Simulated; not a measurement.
**Relaxation: ScPt3**

Launch command:

```bash
dft run input.yaml --threads 2 --pin off --max-ram 2560MiB --backend cpu --events-out ev --progress --plain --runs-dir out
```

Input:

```yaml
crystal:
  lattice:
    - [4.093952, 0.0, 0.0]
    - [0.0, 4.093952, 0.0]
    - [0.0, 0.0, 4.093952]
  atoms:
    - { symbol: Sc, position: [0.0, 0.0, 0.0] }
    - { symbol: Pt, position: [0.0, 0.5, 0.5] }
    - { symbol: Pt, position: [0.5, 0.0, 0.5] }
    - { symbol: Pt, position: [0.5, 0.5, 0.0] }
  symmetry: { tolerance: 0.0003 }
kpoints:
  mp_grid: { grid: [8, 8, 8], shift: [0, 0, 0] }
magnetization:
  spin_polarized: false
scf:
  occupations: { method: fermi_dirac }
  lower_state_search: "off"
hamiltonian:
  pseudopotentials: { kind: paw }
  xc: pbe
  hubbard:
    projectors: all-electron-ortho-atomic
    sites: [{ species: Pt, l: d, u_eff: 1.13 }]
basis:
  ecutwfc: 420
  fft_grid_basis: typed
relax:
  max_steps: 40
  cell: { p_target: 0.0 }
  f_tol: 0.03
output:
  forces: true
  stress: true
  eigenvalues: true
  bader: true
  populations: true
  elf: true
  write_potential: true
  volumetric_format: npy
  dos:
    e_range: [-12, 8]
    de: 0.05
    projected: { site_lists: { Pt: [Pt], Sc: [Sc] } }
checkpoint:
  read: saved_state
```

Origin of the cell: a known structure type with other elements, at an estimated volume, so it need not be a known compound.

The smearing width isn't typed, so it takes its default of 0.1 eV.

The saved state is a converged single point of the same cell.

Excerpt of the output:

```
SCF iter   1: F=—  HF=-39707.407863 eV  Δρ=6.56e-3  dr2=6.39e-3
SCF iter   2: F=—  HF=-39707.418458 eV  Δρ=3.35e-3  dr2=6.46e-4
SCF iter   3: F=—  HF=-39707.422218 eV  Δρ=1.32e-3  dr2=1.27e-4
SCF iter   4: F=—  HF=-39707.422922 eV  Δρ=8.43e-5  dr2=4.49e-6
SCF iter   5: F=—  HF=-39707.422920 eV  Δρ=2.17e-5  dr2=4.69e-7
SCF iter   6: F=-39707.422920 eV  HF=-39707.422920 eV  Δρ=7.34e-6  dr2=4.96e-8
relax step   1: F+E_penalty+E_count = -39707.422920 eV  Δ(F+E_penalty+E_count) = +0.000e0 eV  max|allowed force component| = 0.0 eV/Å  Δτ_max = 0.0000 Å  P = -9.844 GPa  Ω = 68.616 Å³  (6 SCF […]
relax step   2: F+E_penalty+E_count = -39707.202226 eV  Δ(F+E_penalty+E_count) = +2.207e-1 eV  max|allowed force component| = 0.0 eV/Å  Δτ_max = 0.0000 Å  P = +22.073 GPa  Ω = 59.063 Å³  ener […]
relax step   3: F+E_penalty+E_count = -39707.548429 eV  Δ(F+E_penalty+E_count) = -1.255e-1 eV  max|allowed force component| = 0.0 eV/Å  Δτ_max = 0.0000 Å  P = -1.978 GPa  Ω = 65.356 Å³  energ […]
relax step   4: F+E_penalty+E_count = -39707.552889 eV  Δ(F+E_penalty+E_count) = -4.460e-3 eV  max|allowed force component| = 0.0 eV/Å  Δτ_max = 0.0000 Å  P = +0.266 GPa  Ω = 64.585 Å³  energ […]
relax step   5: F+E_penalty+E_count = -39707.552932 eV  Δ(F+E_penalty+E_count) = -4.271e-5 eV  max|allowed force component| = 0.0 eV/Å  Δτ_max = 0.0000 Å  P = +0.007 GPa  Ω = 64.671 Å³  energ […]
relax step   6: F+E_penalty+E_count = -39707.551364 eV  Δ(F+E_penalty+E_count) = +1.567e-3 eV  max|allowed force component| = 0.0 eV/Å  Δτ_max = 0.0000 Å  P = +0.020 GPa  Ω = 64.671 Å³  stress off target by 2.04e-2 GPa […]
SCF 6 converged in 7 iterations: F = -39707.551364 eV  dr2 = 8.20e-13
basis re-selected at this cell: Δ(F+E_penalty+E_count) = +1.567e-3 eV, ΔP = +0.014 GPa vs the last step (what re-selecting the basis moved, of the pressure what is left beyond the Pulay corre […]
SCF converged after 7 iterations
Free energy (F): -39707.551364 eV
Harris-Foulkes:  -39707.551364 eV  (|F-HF|=0.00e0)
Internal energy: -39707.457191 eV  (E = F + TS)
E sigma→0 (E₀):  -39707.504278 eV
Entropy (-TS):   -0.094174 eV (-23.543 meV/atom)
Fermi energy:    19.536056 eV
--- Per-component energies (eV) ---
  E_band       = -628.222357
  E_kinetic    = 2179.330794
  E_local      = -5593.473191  (includes V_loc(G=0)·N_el)
  E_nonlocal   = 679.007457
  E_hartree    = 2071.475429
  E_xc         = -893.013578
  E_vxc        = -1042.057762  (∫ρ·V_xc dr)
  E_hubbard    = 1.474542  (on-site DFT+U / exact-exchange correction)
  E_vhub       = -12.342268  (the Hubbard potential's part of the band-sum identity)
  E_paw        = -29317.134838  (= ΣΔE_a)
  E_vpaw       = -981.638899  (= ΣTr[D̂ρ^β])
  E_aug_tail   = 0.000619  (compensation charges beyond the density's cutoff)
  E_ewald      = -8835.124425
  E_smearing   = -0.094174  (= −TS)
  Σ components = -39707.551364   (vs F -39707.551364, Δ=0.00e0)
--- Forces (eV/Å), atoms counted from 1 ---
  atom   1  Sc    -0.000000    -0.000000    -0.000000
  atom   2  Pt     0.000000    -0.000000     0.000000
  atom   3  Pt     0.000000    -0.000000    -0.000000
  atom   4  Pt     0.000000     0.000000     0.000000
  max |Σ_I F_I| component: 0.0 eV/Å
--- Stress (GPa, compression-positive) ---
        0.020409      -0.000000      -0.000000
       -0.000000       0.020409       0.000000
       -0.000000       0.000000       0.020409
  P = ⅓ Tr σ = 0.0204 GPa (0.204 kbar)
Occupation matrices written to <dir>
--- Relaxed structure (5 steps of the walk, 4 accepted, 1 SCFs on fresh bases) ---
  F+E_penalty+E_count = -39707.551364 eV   max|allowed force component| = 0.0 eV/Å   (the final SCF, on the basis selected at the relaxed cell)
  cell:  # Å, volume = 64.6712 Å³
    - [4.013935, 0.0, 0.0]
    - [0.0, 4.013935, 0.0]
    - [0.0, 0.0, 4.013935]
  atoms:
    - { symbol: Sc, position: [0.0, 0.0, 0.0] }
    - { symbol: Pt, position: [0.0, 0.5, 0.5] }
    - { symbol: Pt, position: [0.5, 0.0, 0.5] }
    - { symbol: Pt, position: [0.5, 0.5, 0.0] }
--- Löwdin populations: 4 sites ---
  site symbol       q [e]
     0     Sc     10.6944
     1     Pt     17.9452
     2     Pt     17.9452
     3     Pt     17.9452
  spilling = 0.007230 (of n_electrons = 65.000000)
--- Bader charges: 4 sites ---
  site symbol  charge [e]  shift [e]
     0     Sc      1.6771     0.0003
     1     Pt     -0.5590     0.0001
     2     Pt     -0.5590     0.0001
     3     Pt     -0.5590     0.0001
  estimated error of the sums over rays = 2.2e-4 e
```

The starting structure.

Space group Pm-3m (No. 221); the run's cell has a = 4.094 Å, b = 4.094 Å, c = 4.094 Å, α = 90.00°, β = 90.00°, γ = 90.00°. Shortest distances: Pt–Sc 2.89 Å, Pt–Pt 2.89 Å.

After:

Space group Pm-3m (No. 221); the run's cell has a = 4.014 Å, b = 4.014 Å, c = 4.014 Å, α = 90.00°, β = 90.00°, γ = 90.00°. Shortest distances: Pt–Sc 2.84 Å, Pt–Pt 2.84 Å.

```
Free energy lowered by  : 32.1 meV/atom
Volume change           : -5.75 %
Final pressure          : 0.02 GPa
Relaxation steps listed : 6
Gap on the mesh         : none (metal)
```

Caveats: no moments, though an odd count or open d shells may carry them; no spin-orbit coupling, though heavy elements are present; the relaxation held the start's symmetry, so the end may be a saddle point.

It ran for 20 s of wall time on 2 CPU thread(s) of a shared host, from a saved density.
